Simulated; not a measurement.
# How far is this In₅Sb₃As₂ from the hull?

Theory: DFT PBE, scalar-relativistic, plane waves, PAW. All cells share a 420 eV cutoff and Γ-centred k meshes spaced at most about 0.3 Å⁻¹ (about 0.25 or finer for metals, 2π included). No spin polarisation.

The zero of energy is the elements' standard structures at the same level; no fitted shifts are applied.

These are static total energies at zero pressure. Spin–orbit coupling, which can matter for Sb, is left out. The reference form of As is held partly by dispersion forces, which this level lacks.

The competitors are the elements and 9 reference phases of this chemical system (from databases or known types, among them In2Sb, In2SbAs, In3As, In3Sb, In5Sb3, InAs, InSb, InSb3), relaxed at the same level; other known phases may be missing.

The candidate was reached from: As/Sb ordered on a cell of InSb.

```cif
data_structure
_symmetry_space_group_name_H-M 'Pmm2'
_symmetry_Int_Tables_number 25
_cell_length_a 5.9712
_cell_length_b 14.6010
_cell_length_c 3.0742
_cell_angle_alpha 90.000
_cell_angle_beta 90.000
_cell_angle_gamma 90.000
_cell_volume 268.02
loop_
_atom_site_label
_atom_site_type_symbol
_atom_site_symmetry_multiplicity
_atom_site_Wyckoff_symbol
_atom_site_fract_x
_atom_site_fract_y
_atom_site_fract_z
_atom_site_occupancy
In1 In 2 g 0.00000 0.89520 0.88486 1
In2 In 2 g 0.00000 0.69795 0.38302 1
In3 In 1 b 0.00000 0.50000 0.86106 1
Sb1 Sb 2 h 0.50000 0.89087 0.14573 1
Sb2 Sb 1 d 0.50000 0.50000 0.07575 1
As1 As 2 h 0.50000 0.69738 0.24299 1
```

The lowest competing mixture at this composition:

| phase | space group | source | share of atoms | ΔE_f (eV/atom) |
| --- | --- | --- | --- | --- |
| InAs | F-43m (No. 216) | COD | 0.4000 | -0.244 |
| InSb | F-43m (No. 216) | COD | 0.6000 | -0.128 |

Question: What are the hull's energy here, the candidate's formation energy and its margin?

Answer: The hull lies at -0.174 eV/atom, the weighted sum of the last column. The candidate has 0.068 eV/atom, which is 0.24 eV/atom above it. The candidate matches no cell in the subsets of the Crystallography Open Database and the Materials Project at hand. The margin is far too high for a likely synthesis.
